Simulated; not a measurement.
The cell of GeSe5 is invented: random cell by space group and Wyckoff sites (R3m, No. 160). Lengths were set from tabulated atomic sizes, so they are only a guess.

```
CELL_PARAMETERS angstrom
3.40570 1.96628 4.71246
-3.40570 1.96628 4.71246
0.00000 -3.93256 4.71246
ATOMIC_POSITIONS crystal
Ge 0.65499 0.65499 0.65499
Se 0.51524 0.08352 0.51524
Se 0.51524 0.51524 0.08352
Se 0.08352 0.51524 0.51524
Se 0.19080 0.19080 0.19080
Se 0.84439 0.84439 0.84439
```

The calculation used DFT PBE, scalar-relativistic, plane waves, PAW. Cutoff 420 eV, Gaussian smearing, Γ-centred meshes. Cell and atoms relax first on a coarse mesh, the cell is then made exact in the group found at 0.06 to 0.08 Å, and last on a converged mesh; the steps can't lower the symmetry of their start. No spin polarisation.

A guess keeps its type if space group and coordination stay and the shape of the cell changes little (axis ratios within about 15 %, angles within 6°); the volume may change.

Task: Does this structure survive the relaxation?

Result: It doesn't keep its type. The symmetry goes from R3m (No. 160) to R-3m (No. 166). The volume per atom shrinks by 19.8 %, from 31.6 to 25.3 Å³. The shortest distance goes from 2.34 Å (Ge–Se) to 2.61 Å (Se–Se). Counting neighbours within 15 % of an atom's shortest distance, the start has Ge 4, Se 1/3/4 and the end Ge 6, Se 3/4. In detail, at the end around Ge lie 6 Se at 2.69 Å and 2 Se at 3.33 Å; around Se on a site of symmetry 2/m lie 2 Se at 2.61 Å and 2 Ge at 2.69 Å; around Se on a site of symmetry 3m lie 3 Se at 2.61 Å.

```cif
data_structure
_symmetry_space_group_name_H-M 'R-3m:H'
_symmetry_Int_Tables_number 166
_cell_length_a 7.1355
_cell_length_b 7.1355
_cell_length_c 10.3350
_cell_angle_alpha 90.000
_cell_angle_beta 90.000
_cell_angle_gamma 120.000
_cell_volume 455.71
loop_
_atom_site_label
_atom_site_type_symbol
_atom_site_symmetry_multiplicity
_atom_site_Wyckoff_symbol
_atom_site_fract_x
_atom_site_fract_y
_atom_site_fract_z
_atom_site_occupancy
Ge1 Ge 3 b 0.33333 0.66667 0.16667 1
Se1 Se 9 e 0.50000 0.50000 0.00000 1
Se2 Se 6 c 0.33333 0.66667 0.84465 1
```

The last run used a 6×6×6 mesh for its 6-atom cell and Gaussian smearing of 0.10 eV. Symmetry constrained the relaxation, so the result can be a saddle point.

In counts of neighbours, a slash parts the counts of unlike sites.

Time and hardware: of two of the runs behind this (PBE cell relaxation; inputs of 6 atoms), the shorter needed 67 s of wall time and the longer 2.1 min, on one thread of Arm Neoverse V2. Launch command: `dft run input.yaml --threads 1 --pin off --max-ram 2560MiB --backend cpu --events-out ev --progress --plain --runs-dir out`. The hosts were shared with other jobs. The program was a development build.
